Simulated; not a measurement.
## KBiTe₂ in the NaFeO2-type structure

Level of theory: DFT, PBEsol, scalar-relativistic, no spin polarisation; plane waves to 420 eV with PAW datasets, Γ-centred 8×8×8 mesh, 0.05 eV Gaussian smearing; PAW files: the program's generated set soft_2.

```xyz
4
Lattice="2.2534 1.3010 8.1893 -2.2534 1.3010 8.1893 0.0000 -2.6020 8.1893" Properties=species:S:1:pos:R:3 pbc="T T T"
K     0.0000    0.0000   12.2839
Bi    0.0000    0.0000    0.0000
Te    0.0000    0.0000    6.4399
Te    0.0000    0.0000   18.1279
```

The structure was built from a prototype; whether the compound forms in it isn't claimed.

Cell and atoms are those of this level's equilibrium.

Path: Γ–T–H2 | H0–L–Γ–S0 | S2–F–Γ, with Γ = (0.000, 0.000, 0.000), T = (0.500, 0.500, 0.500), H2 = (0.817, 0.183, 0.500), H0 = (0.500, -0.183, 0.183), L = (0.500, 0.000, 0.000), S0 = (0.342, -0.342, 0.000), S2 = (0.658, 0.000, 0.342), F = (0.500, 0.000, 0.500) in reciprocal vectors of the calculation's cell.

Question: Is it a metal or an insulator, and if it has a gap, where are the band edges on this path?

Answer: An insulator with a gap of 1.08 eV on the path, the valence band topping between Γ and S0 and the conduction band bottoming at T; the smallest direct gap is 1.26 eV.

Bands as a text map, energy in eV from the Fermi level (dashes), each leg drawn with the same width:
```
  4.86 |*****         ******       * *****  *****         *** *
  4.57 |         *      * * *     * *     *****                
  4.29 |          *  ***   * ** **        *    **          *   
  4.00 |     ****  ***      *****  **    *       *          *  
  3.71 |  ***    ***             **  *  *         *       *  * 
  3.43 |**                            **           *     *    *
  3.14 |                                       **   *          
  2.86 |           ****************         ***  *** ****      
  2.57 |          ***    *** ***** *       ****************    
  2.29 |          *   ***  **     **      * *  ******     **   
  2.00 |         *   *              *    * *         *     *   
  1.71 |*****   *  **        **  **  **** *           ***   ***
  1.43 |     *** **            **  * *   *               **  * 
  1.14 |                            **                     *** 
  0.86 |***     *                     ***                     *
  0.57 |   *****                                               
  0.29 |                                                       
  0.00 |-------------------------------------------------------
 -0.29 |                                                       
 -0.57 |       ******               **   *****             **  
 -0.86 |**********   ******** ****** *******  ******  *****  **
 -1.14 |  ****  * ****  *   ******* **   ** *****  *********** 
 -1.43 |****     *******************  **** *  ********   *   **
 -1.71 |**  *****                    **** * **        ***    **
 -2.00 |  ***** ***                 * * **                  *  
 -2.29 |       * * *               *       *               * * 
 -2.57 |         *  *             ** *   *  *         *****    
 -2.86 |          *         ******* *     *        *******  *  
        Γ      T      HH       L       Γ       SS      F      Γ
```

Within 0.6 eV of the edges the projected states are 94 % Te 5p at the top of the valence band and 58 % Bi 6p at the bottom of the conduction band. Spin–orbit coupling, left out here, shifts 6p levels by as much as this gap and could close it. 

Semilocal functionals underestimate band gaps, commonly by a third or more. These numbers lack spin–orbit coupling.

The PBEsol single point behind this (4 atoms in its input) took 30 s of wall time on 4 threads (processor not recorded). The program was a development build.
